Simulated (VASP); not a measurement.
Crystal: BaFeO3.

```
CELL_PARAMETERS angstrom
4.05000 0.00000 0.00000
0.00000 4.05000 0.00000
0.00000 0.00000 4.05000
ATOMIC_POSITIONS crystal
Ba 0.50000 0.50000 0.50000
Fe 0.00000 0.00000 0.00000
O 0.50000 0.00000 0.00000
O 0.00000 0.50000 0.00000
O 0.00000 0.00000 0.50000
```

The cell was built by a generator and needn't be a form met in nature.

- Program: VASP 6.6.1
- Task: relaxation of cell and atoms
- Functional: PBE
- Potentials or basis: VASP PAW PBE potentials, release 64 (Ba_sv, Fe, O)
- Cutoff: 520 eV
- k mesh: 4 × 4 × 4
- Occupations: gaussian, width 0.15 eV
- Spin: collinear spin, ferromagnetic start
- Starting moments: [0.0, 3.0, 0.0, 0.0, 0.0] μB

At the start: pressure -7.8 GPa; volume 13.29 Å³/atom.

Problem. Where does the relaxation end?

Solution. Over 3 steps the energy falls by 21.2 meV/atom and the volume is 12.46 Å³/atom (-6.2 %); space group Pm-3m (No. 221, to 0.05 Å); moment 3.47 μB per cell.

The path:
```
step  energy change (eV)  largest force (eV/Å)  pressure (GPa)  volume (Å³)
   1              0.0000                0.0000           -7.75        66.43
   2             -0.0803                0.0000            4.47        60.44
   3             -0.1062                0.0000            0.14        62.30
```

Final structure:
```
Ba Fe O
1.0
     3.96431    0.00000    0.00000
     0.00000    3.96431    0.00000
     0.00000    0.00000    3.96431
Ba Fe O
1 1 3
Direct
  0.50000 0.50000 0.50000
  0.00000 0.00000 0.00000
  0.50000 0.00000 0.00000
  0.00000 0.50000 0.00000
  0.00000 0.00000 0.50000
```

Caveat: the k mesh is coarse (spacing up to 0.39 Å⁻¹), so the values aren't converged; a cell with one magnetic atom can't hold antiferromagnetic order, which such compounds often take.

Time and hardware: the PBE cell relaxation behind this (5 atoms in its input) took 34 s on one MPI rank of Intel Xeon Platinum 8488C (Sapphire Rapids). Launch command: `mpirun -np 1 vasp_std > vasp.out`. The host was shared with other jobs, which can slow a run.
